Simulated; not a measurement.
# Polymorphs of BeCdTe4

Level of theory: DFT PBE, scalar-relativistic, plane waves, PAW. Settings: cutoff 420 eV, Γ-centred meshes spaced at most about 0.3 Å⁻¹, and about 0.25 Å⁻¹ or finer for metals (2π included), Gaussian smearing. No spin polarisation.

Formation energies are uncorrected and refer to the elements' standard structures at the same level.

All energies are static (0 K, no zero-point motion). The comparison covers the computed candidates alone. No dispersion correction is applied, so the spacing and binding between layers, chains or molecules are poorly described (P-6m2 at 27.0 Å³/atom), and this can change margins and order among such cells. These runs have no spin–orbit coupling, which can matter for Te. Be atoms have no neighbour within bonding distance in F-43m, so such a cell has in effect fallen apart. The reference form of Te is held partly by dispersion forces, which this level lacks.

Invented guesses were relaxed alike, and ends that match in structure were merged. ΔE counts from the first row. Coordination counts Te atoms around Be and Cd (those within 1.25 times the shortest such distance or 1.15 times the sum of covalent radii, 1.27 where that leaves under three; the shortest distance is added where it exceeds 1.18 times the sum of covalent radii). The ends were matched against large subsets of the Crystallography Open Database and the Materials Project, so a missing match doesn't prove that a structure is unreported.

| # | reached from | type and space group | atoms | Å³/atom | coordination | ΔE (meV/atom) | gap on mesh (eV) | in databases |
| --- | --- | --- | --- | --- | --- | --- | --- | --- |
| 1 | NbMoSe4 type (P-6m2) | P-6m2 (No. 187) | 6 | 27.0 | Be 6, Cd 6 | 0 | 0.00 | no match |
| 2 | EuAlAg4 type (P-6m2) | P-6m2 (No. 187) | 6 | 31.8 | Be 6, Cd 15 from 4.3 Å | 201 | 0.00 | no match |
| 3 | H4BrN type (P-43m) | P-43m (No. 215) | 6 | 34.0 | Be 4, Cd 4 | 280 | 0.00 | no match |
| 4 | NdCdNi4 type (F-43m) | F-43m (No. 216) | 6 | 30.6 | Be 12 from 3.7 Å, Cd 12 from 3.7 Å | 660 | 0.00 | no match |

The lowest: Space group P-6m2 (No. 187), hexagonal, a = 3.885 Å, c = 12.395 Å. Around Be lie 6 Te at 2.68 Å; Cd is surrounded by 6 Te at 3.01 Å; Te on its first site has 3 Be at 2.68 Å and 1 Te at 2.94 Å; Te on its second site is surrounded by 3 Cd at 3.01 Å. Its energy over the elements is +0.09 eV/atom. It can't be a ground state, since the elements alone are lower. An observed structure of this formula, if there is one, may be missing.

Space group P-6m2 (No. 187). a = 3.885 Å, b = 3.885 Å, c = 12.395 Å, α = 90.00°, β = 90.00°, γ = 120.00°
```csv
atom,site,symmetry,x,y,z
Be,1a,-6m2,0.0000,0.0000,0.0000
Cd,1b,-6m2,0.0000,0.0000,0.5000
Te,2i,3m.,0.6667,0.3333,0.1185
Te,2h,3m.,0.3333,0.6667,0.3381
```

The second: Space group P-6m2 (No. 187), hexagonal, a = 7.757 Å, c = 3.659 Å. Be is surrounded by 6 Te at 2.62 Å; around Cd lie 2 Cd at 3.66 Å; Te on a site of symmetry -6m2 is surrounded by 6 Te at 3.19 Å and 2 Te at 3.66 Å; Te on a site of symmetry mm2 is surrounded by 2 Be at 2.62 Å and 4 Te at 3.19–3.24 Å. Counting Te atoms around Be and Cd, the first has Be 6, Cd 6 and the second has Be 6, Cd 15 from 4.3 Å. The first holds Te–Te pairs (shortest 2.94 Å); in the second the shortest Te–Te distance is 3.19 Å, near bonding range too. Cells relaxed within their symmetry can be saddle points.

```
Be Cd Te
1.0
     7.75735    0.00000    0.00000
    -3.87867    6.71806    0.00000
     0.00000    0.00000    3.65934
Be Cd Te
1 1 4
Cartesian
  0.0000 0.0000 0.0000
  3.8787 2.2394 0.0000
  0.0000 4.4787 0.0000
  2.2583 5.7825 1.8297
  -2.2583 5.7825 1.8297
  0.0000 1.8710 1.8297
```

Some candidate types were left out of the draw beforehand, so a known form may be missing.
